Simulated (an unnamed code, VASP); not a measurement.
## One calculation of GeSe, two programs

Contents of POSCAR:

```
GeSe
1.0
    0.0000000000      2.8991525262      2.8991525262
    2.8991525262      0.0000000000      2.8991525262
    2.8991525262      2.8991525262      0.0000000000
Ge Se
1 1
Direct
    0.0000000000      0.0000000000      0.0000000000
    0.5000000000      0.5000000000      0.5000000000
```

File INCAR.step1:

```
PREC = Accurate ; ENCUT = 520
EDIFF = 1E-5 ; ISMEAR = 0
SIGMA = 0.01 ; LREAL = F
LASPH = T ; NELM = 100
ALGO = Normal ; ISIF = 2
LWAVE = T ; LCHARG = F
GGA = PE ; NBANDS = 17
```

INCAR.step2

```
PREC = Accurate ; ENCUT = 520
EDIFF = 1E-6 ; ISMEAR = 0
SIGMA = 0.01 ; LREAL = F
LASPH = T ; NELM = 100
ALGO = Normal ; ISIF = 2
LWAVE = F ; LCHARG = F
GGA = PE ; LHFCALC = T
HFSCREEN = 0.2079 ; PRECFOCK = Normal
ISTART = 1 ; NBANDS = 17
```

KPOINTS

```
Automatic mesh
0
Gamma
  6 6 6
```

Input for the unnamed code:

```yaml
crystal:
  lattice:
    - [0.0, 2.8991525262, 2.8991525262]
    - [2.8991525262, 0.0, 2.8991525262]
    - [2.8991525262, 2.8991525262, 0.0]
  atoms:
    - { symbol: Ge, position: [0.0, 0.0, 0.0] }
    - { symbol: Se, position: [0.5, 0.5, 0.5] }
kpoints:
  mp_grid: { grid: [6, 6, 6] }
  band_path:
    path:
      - [0.0, 0.0, 0.0]
      - [0.5, 0.0, 0.5]
      - [0.625, 0.25, 0.625]
      - [0.375, 0.375, 0.75]
      - [0.5, 0.5, 0.5]
      - [0.5, 0.25, 0.75]
    npoints: 1
hamiltonian:
  xc: hse06
scf:
  occupations: { method: fixed }
  n_extra_bands: 4
output:
  forces: true
  stress: true
  eigenvalues: true
  write_density: true
  write_potential: true
  elf: true
  volumetric_format: npy
```

Change from the starting cell: hydrostatic strain +3.1%.

Alike in both runs: task single point; functional HSE06; k mesh 6 × 6 × 6; no spin polarisation.

|  | VASP | unnamed code |
| --- | --- | --- |
| version | VASP 6.6.1 | unnamed code |
| potentials or method | VASP PAW PBE potentials, release 64 (Ge_d, Se) | plane waves, PAW |
| plane-wave cutoff (eV) | 520 | 420 |
| occupations | gaussian, width 0.01 eV | fixed |
| valence electrons in the cell | 20 | 30 |

The unnamed code gave:

| Quantity | Value |
| --- | --- |
| gap on the k mesh at the Fermi level (eV) | 0.50 |
| pressure (GPa) | -4.9 |

**Question.** What did VASP give for the same quantities?

**Answer.** gap on the k mesh at the Fermi level (eV): 0.51; pressure (GPa): -4.9.

The two sets of potentials don't hold the same shells in valence. The unnamed code warned: «stress_exchange_threshold_loose».

Caveats: the PAW data sets were made with another functional, which shifts forces and pressure a little (VASP). A k mesh can miss the band edges.

Time and hardware:

|  | unnamed code | VASP |
| --- | --- | --- |
| wall time | 42 s | not given |
| run on | 4 threads | 1 core |
| processor | not recorded | Intel Xeon 6975P-C (Granite Rapids) |
| launch command | `dft run input.yaml --threads 4 --pin off --max-ram 3686MiB --backend cpu --events-out ev --progress --plain --runs-dir out` | `mpirun -np 1 vasp_std > vasp.out` |

Each run was timed once on a host shared with other jobs, which can slow it. A run may also have computed things that aren't shown. The unnamed code was a development build.
